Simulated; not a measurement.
CaCl₂ (fluorite), relaxed with r2SCAN: space group Fm-3m (No. 225), cubic; a = 6.701 Å in the conventional setting, 25.07 Å³ an atom. Around Ca lie 8 Cl at 2.90 Å; around Cl lie 4 Ca at 2.90 Å. One-shot G0W0@r2SCAN on a 4×4×4 mesh (contour deformation, no spin-orbit coupling), from an r2SCAN gap of 5.365 eV over the mesh points (the G0W0 gap is direct on the mesh); the number N of bands summed and the screening cutoff rise together. All values are calculated for a non-magnetic cell, which may be hypothetical.

```csv
N,cutoff (eV),1000/N,G0W0 gap (eV)
182,100,5.495,7.886
424,180,2.358,8.060
```

Q: Lay a straight line in 1000/N through these rows.

A: The slope is -0.0555 eV per unit of 1000/N and the intercept 8.191 eV.

Q: Predict the gap at N = 812 (260 eV).

A: 8.191 + (-0.0555) × 1.232 = 8.123 eV; the run gives 8.143 eV, +0.020 eV from the line.

Q: With that run's result added, what limit do the last two rows suggest?

A: Their slope is (8.143 − 8.060)/(1.232 − 2.358) = -0.0737, which meets 1/N = 0 at 8.23 eV, against 8.191 eV from the first line. The slope steepens, so 1/N isn't yet asymptotic and the true limit probably lies higher still; the k mesh isn't extrapolated.

Cost: 3 timed runs behind this (inputs of 3 atoms) took 5.3 to 12 s of wall time each, on one NVIDIA H100 GPU, with 2 threads of AMD EPYC 7R13 (Zen 3). The hosts were shared, and the program was a development build.
